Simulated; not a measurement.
Elements on the sites of an ideal hcp lattice, at a guessed lattice constant:

```yaml
crystal:
  lattice:
    - [2.85366, -4.94268, 0.00000]
    - [2.85366, 4.94268, 0.00000]
    - [0.00000, 0.00000, 9.13170]
  atoms:
    - { symbol: Si, position: [0.33333, 0.16667, 0.62500] }
    - { symbol: Si, position: [0.83333, 0.16667, 0.12500] }
    - { symbol: Si, position: [0.83333, 0.16667, 0.62500] }
    - { symbol: Si, position: [0.33333, 0.66667, 0.62500] }
    - { symbol: Ti, position: [0.33333, 0.16667, 0.12500] }
    - { symbol: Ti, position: [0.33333, 0.66667, 0.12500] }
    - { symbol: Ti, position: [0.83333, 0.66667, 0.12500] }
    - { symbol: Ti, position: [0.83333, 0.66667, 0.62500] }
    - { symbol: Ti, position: [0.16667, 0.33333, 0.87500] }
    - { symbol: Ti, position: [0.66667, 0.83333, 0.87500] }
    - { symbol: Zn, position: [0.66667, 0.33333, 0.37500] }
    - { symbol: Zn, position: [0.66667, 0.33333, 0.87500] }
    - { symbol: Zn, position: [0.16667, 0.33333, 0.37500] }
    - { symbol: Zn, position: [0.66667, 0.83333, 0.37500] }
    - { symbol: Zn, position: [0.16667, 0.83333, 0.37500] }
    - { symbol: Zn, position: [0.16667, 0.83333, 0.87500] }
```

Cell and atoms were relaxed without symmetry on coarser meshes and computed once more. All numbers below come from DFT PBE, scalar-relativistic, plane waves, PAW.

Plane waves to 420 eV, a k mesh through Γ of 7×7×4 on the computed 16-atom cell and Gaussian smearing (0.10 eV); no spin polarisation.

The relaxation ran on 3×3×2 (shifted) and then 5×5×2 k points with a smearing of 0.1 eV, from sites shaken by 0.02 Å.

Problem. What does the relaxation give?

Solution. A volume of 15.33 Å³/atom and no gap on the mesh. It lies 0.18 eV/atom below the elements' standard states (static lattices, no corrections for gases). The atoms leave their sites by 0.57 Å (root mean square) and 0.99 Å at most, and the cell stretches by up to 6.4 % at fixed volume, so the lattice hasn't survived.

```
CELL_PARAMETERS angstrom
2.81890 -4.89280 -0.04780
2.58369 4.76236 0.21469
0.26729 0.24812 9.42410
ATOMIC_POSITIONS crystal
Si 0.38374 0.27476 0.61828
Si 0.86775 0.21406 0.09260
Si 0.81944 0.24736 0.64102
Si 0.37154 0.79174 0.64455
Ti 0.36520 0.21220 0.10613
Ti 0.34722 0.68919 0.14576
Ti 0.86404 0.69952 0.13885
Ti 0.88423 0.78852 0.63026
Ti 0.17201 0.36804 0.84366
Ti 0.66777 0.86852 0.88794
Zn 0.62881 0.15259 0.33922
Zn 0.68502 0.38841 0.87030
Zn 0.08752 0.14315 0.36201
Zn 0.57015 0.61840 0.39033
Zn 0.10338 0.66761 0.40004
Zn 0.17909 0.87037 0.88276
```

Timing: 5 timed runs behind this (inputs of 2 to 16 atoms) needed 1.4 s to 11 min of wall time each (median 10 s), on 1 to 4 threads of AMD EPYC 7571 (where recorded). For example: PBE single point, 3.8 min on 4 threads; PBE cell relaxation, 11 min on 4 threads. Launch command of the longest: `dft run input.yaml --threads 4 --pin off --max-ram 9216MiB --backend cpu --events-out ev --progress --plain --runs-dir out`. This isn't a like-for-like benchmark. Some hosts were shared, so the times are rough. The program was a development build.
